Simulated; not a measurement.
All cells: G0W0@PBE, plasmon-pole screening, hard PAW set made for 700 eV; response cutoff 200 eV, empty bands to 200 eV, primitive cells on a 4×4×4 mesh, the pole fitted at a frequency of each cell's own, no spin-orbit coupling. Band edges are those of the mesh. The mesh is coarse, the sums aren't at the basis limit and many cells are compressed or hypothetical, so the values aren't those of the ambient crystals.

Task: Order these cells by the G0W0 gap between the Kohn-Sham band edges, smallest first.
A.
```
O Li
1.0
     0.00000    2.22915    2.22915
     2.22915    0.00000    2.22915
     2.22915    2.22915    0.00000
O Li
1 2
Direct
  0.00000 0.00000 0.00000
  0.25000 0.25000 0.25000
  0.75000 0.75000 0.75000
```
B.
```cif
data_structure
_symmetry_space_group_name_H-M 'P 1'
_symmetry_Int_Tables_number 1
_cell_length_a 4.4689
_cell_length_b 4.4689
_cell_length_c 4.4689
_cell_angle_alpha 60.000
_cell_angle_beta 60.000
_cell_angle_gamma 60.000
_cell_volume 63.11
loop_
_atom_site_label
_atom_site_type_symbol
_atom_site_fract_x
_atom_site_fract_y
_atom_site_fract_z
_atom_site_occupancy
Ba1 Ba 0.00000 0.00000 0.00000 1
S1 S 0.50000 0.50000 0.50000 1
```
C.
```
Sn O
1.0
     0.00000    2.43663    2.43663
     2.43663    0.00000    2.43663
     2.43663    2.43663    0.00000
Sn O
1 2
Direct
  0.00000 0.00000 0.00000
  0.25000 0.25000 0.25000
  0.75000 0.75000 0.75000
```
D.
```
CELL_PARAMETERS angstrom
0.00000 2.47040 2.47040
2.47040 0.00000 2.47040
2.47040 2.47040 0.00000
ATOMIC_POSITIONS crystal
Zr 0.00000 0.00000 0.00000
O 0.25000 0.25000 0.25000
O 0.75000 0.75000 0.75000
```

Result: C (2.89 eV), B (3.42 eV), D (5.04 eV), A (7.52 eV).

Model cells at fixed atoms, which needn't be the relaxed known crystals.
